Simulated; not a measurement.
How far is PAW off for RuN?

```
Ru N
1.0
     0.00000    2.27358    2.27358
     2.27358    0.00000    2.27358
     2.27358    2.27358    0.00000
Ru N
1 1
Direct
  0.00000 0.00000 0.00000
  0.25000 0.25000 0.25000
```

Atoms are numbered in the order listed.

Conventional cell: a = 4.547 Å, b = 4.547 Å, c = 4.547 Å, α = 90.00°, β = 90.00°, γ = 90.00°. Around Ru (atom 1) lie 4 N at 1.97 Å. N (atom 2) has 4 Ru at 1.97 Å as nearest neighbours.

The structure comes from a relaxation in the same program, started in the zincblende type, and has space group F-43m. Whether it is a known phase or the ground state wasn't checked.

Spin polarisation is left out, and whether a magnetic state lies lower isn't shown here.

All numbers are computed: DFT, PBE, PAW with the program's default frozen-core files, scalar-relativistic; DFT, PBE, all-electron PAW with datasets made for the crystal, scalar-relativistic; DFT, PBE, all-electron LAPW, scalar-relativistic.

For PAW: a Γ-centred 14×14×14 k mesh, Fermi–Dirac smearing of 0.08 eV, cutoff 420 eV, no spin polarisation. The crystal-made all-electron datasets (AE datasets) take a cutoff of 460 eV at this cell. LAPW targets a basis error of 1 meV/atom. The runs share mesh, smearing and spin set-up. Plane-wave (PAW) pressures include the program's estimate of the Pulay term.

Stress and pressure are positive in compression.

Levels count from the Fermi level.

```csv
quantity,PAW,AE datasets,LAPW
pressure (GPa),0.01,0.00,-0.01
highest filled level at L (eV),-0.726,-0.725,-0.725
lowest empty level at L (eV),2.628,2.627,2.627
highest filled level at W (eV),-0.317,-0.315,-0.315
lowest empty level at W (eV),0.904,0.908,0.908
highest filled level at U (eV),-0.221,-0.221,-0.221
lowest empty level at U (eV),1.498,1.501,1.501
```

Time and hardware: 3 timed runs behind this (inputs of 2 atoms) took 25 to 50 s of wall time each, on one thread of Arm Neoverse V1. Launch command: `dft run input.yaml --threads 1 --pin off --max-ram 2048MiB --backend cpu --events-out ev --progress --plain --runs-dir out`. The hosts were shared, so the times are rough. The program was a development build.
